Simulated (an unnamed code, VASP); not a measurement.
## Two plane-wave programs on S

INCAR

```
SYSTEM = S
ALGO     = Normal         ! electronic algorithm
EDIFF    = 1E-7           ! SCF threshold, eV
EDIFFG   = -0.04          ! ionic threshold
ENCUT    = 600            ! plane-wave cutoff, eV
GGA      = PE             ! functional
IBRION   = 2              ! ionic algorithm
ISIF     = 3              ! what is computed and relaxed
ISMEAR   = 0              ! smearing method
LASPH    = .TRUE.         ! aspherical terms in the spheres
LCHARG   = .FALSE.        ! write CHGCAR
LREAL    = .FALSE.        ! projectors in reciprocal space
LWAVE    = .FALSE.        ! write WAVECAR
NELM     = 80             ! most SCF steps
NSW      = 90             ! ionic steps
PREC     = Accurate       ! precision mode
SIGMA    = 0.1            ! smearing width, eV
```

File KPOINTS:

```
k-points
0
G
  6 6 4
  0 0 0
```

The input POSCAR:

```
S
1.0
    3.0514083400      0.0000000000      0.0000000000
   -1.5257041700      2.6425971400      0.0000000000
    0.0000000000      0.0000000000      6.6587274500
S
2
Direct
    0.0000000000      0.0000000000      0.8410231800
    0.0000000000      0.0000000000      0.1589768200
```

Input for the unnamed code:

```yaml
crystal:
  lattice:
    - [3.05140834, 0.0, 0.0]
    - [-1.52570417, 2.64259714, 0.0]
    - [0.0, 0.0, 6.65872745]
  atoms:
    - { symbol: S, position: [0.0, 0.0, 0.84102318] }
    - { symbol: S, position: [0.0, 0.0, 0.15897682] }
basis:
  ecutwfc: 420
kpoints:
  mp_grid: { grid: [6, 6, 4] }
hamiltonian:
  xc: pbe
scf:
  occupations: { method: gaussian, width: 0.1 }
  lower_state_search: "off"
output:
  forces: true
  stress: true
  eigenvalues: true
relax:
  adjacent_minimum: "off"
  f_tol: 0.04
  max_steps: 70
  cell: { stress_tol: 0.4 }
```

Alike in both runs: task relaxation of cell and atoms; functional PBE; k mesh 6 × 6 × 4; occupations gaussian, width 0.1 eV; no spin polarisation.

|  | VASP | unnamed code |
| --- | --- | --- |
| version | VASP 6.6.1 | unnamed code |
| potentials or method | VASP PAW PBE potentials, release 64 (S) | scalar-relativistic, plane waves, PAW |
| plane-wave cutoff (eV) | 600 | 420 |
| valence electrons in the cell | 12 | 12 |

|  | VASP | unnamed code | unnamed code less VASP |
| --- | --- | --- | --- |
| gap on the k mesh at the Fermi level, each at its own relaxed structure (eV) | none | none | - |
| relaxed volume (Å³/atom) | 27.48 | 29.23 | +1.752 |
| relaxed cell length with the largest relative difference (Å) | 6.121 | 6.529 | +0.4076 |
| energy change over the relaxation (meV/atom) | -334 | -316 | +18.2 |

A gap of «none» marks a metal or a gap that the smearing closes. One of these differences is far larger than is usual between the two programs; its cause wasn't traced.

Caveats: the k mesh is coarse (spacing up to 0.40 Å⁻¹), so the values aren't converged; this functional lacks dispersion, which binds the layers, so the pressure and a relaxed spacing across them are unreliable.

How long it took:

- unnamed code: 4.8 s of wall time on 1 thread of an Arm Neoverse V2, started by `dft run input.yaml --threads 1 --pin off --max-ram 2560MiB --backend cpu --events-out ev --progress --plain --runs-dir out`.

Each time is that of a single run on a shared host, so it is rough. The unnamed code's time covers its whole relaxation, of 6 steps. The unnamed code was a development build. These times show the scale of the cost.
